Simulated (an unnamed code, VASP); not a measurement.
CsSnBr3 in VASP and in the unnamed code

INCAR

```
ALGO = Normal
EDIFF = 1E-7
ENCUT = 520
ISIF = 2
ISMEAR = 1
LASPH = True
LCHARG = False
LMIXTAU = True
LREAL = False
LWAVE = False
METAGGA = R2SCAN
NBANDS = 30
NELM = 80
PREC = Accurate
SIGMA = 0.1292
```

The input KPOINTS:

```
k-points
0
Gamma
  5 5 5
```

POSCAR

```
CsSnBr3
1.0
    5.7612580000      0.0000000000      0.0000000000
    0.0000000000      5.7612580000      0.0000000000
    0.0000000000      0.0000000000      5.7612580000
Cs Br Sn
1 3 1
Direct
    0.0000000000      0.0000000000      0.0000000000
    0.0000000000      0.5000000000      0.5000000000
    0.5000000000      0.0000000000      0.5000000000
    0.5000000000      0.5000000000      0.0000000000
    0.5000000000      0.5000000000      0.5000000000
```

Input for the unnamed code:

```yaml
crystal:
  lattice:
    - [5.761258, 0.0, 0.0]
    - [0.0, 5.761258, 0.0]
    - [0.0, 0.0, 5.761258]
  atoms:
    - { symbol: Cs, position: [0.0, 0.0, 0.0] }
    - { symbol: Br, position: [0.0, 0.5, 0.5] }
    - { symbol: Br, position: [0.5, 0.0, 0.5] }
    - { symbol: Br, position: [0.5, 0.5, 0.0] }
    - { symbol: Sn, position: [0.5, 0.5, 0.5] }
  symmetry: { tolerance: 0.0003 }
kpoints:
  mp_grid: { grid: [5, 5, 5], shift: [0, 0, 0] }
  band_path:
    path:
      - [0.0, 0.0, 0.0]
      - [0.0, 0.5, 0.0]
      - [0.5, 0.5, 0.0]
      - [0.0, 0.0, 0.0]
      - [0.5, 0.5, 0.5]
      - [0.0, 0.5, 0.0]
      - [0.5, 0.5, 0.5]
      - [0.5, 0.5, 0.0]
    npoints: 8
magnetization:
  spin_polarized: false
scf:
  occupations: { method: methfessel_paxton, width: 0.1292 }
  lower_state_search: "off"
  max_iter: 200
hamiltonian:
  pseudopotentials: { kind: paw }
  xc: r2scan
basis:
  ecutwfc: 500
  fft_grid_basis: typed
output:
  forces: true
  stress: true
  eigenvalues: true
  bader: true
  populations: true
  elf: true
  write_potential: true
  volumetric_format: npy
  dos:
    e_range: [-12, 8]
    de: 0.05
    projected: { site_lists: { Br: [Br], Cs: [Cs], Sn: [Sn] } }
checkpoint:
  read: saved_state
```

Alike in both runs: task single point; functional r2SCAN; k mesh 5 × 5 × 5; occupations methfessel-paxton of order 1, width 0.1292 eV; no spin polarisation.

```csv
,VASP,unnamed code
version,VASP 6.6.1,unnamed code
potentials or method,"VASP PAW PBE potentials, release 64 (Cs_sv, Br, Sn_d)",PAW plane waves
plane-wave cutoff (eV),520,500
valence electrons in the cell,44,44
```

|  | VASP | unnamed code | unnamed code less VASP |
| --- | --- | --- | --- |
| gap on the k mesh at the Fermi level (eV) | 1.96 | 1.96 | -0.004 |
| pressure (GPa) | 0.7 | 0.7 | -0.01 |

Caveats: the PAW data sets were made with another functional, which shifts forces and pressure a little (VASP); spin-orbit coupling is left out, which moves the levels of the heavy elements; an odd mesh through Γ misses points on the zone boundary, where band edges often lie. r2SCAN opens gaps a little over a GGA but as a rule still falls short of measured ones.
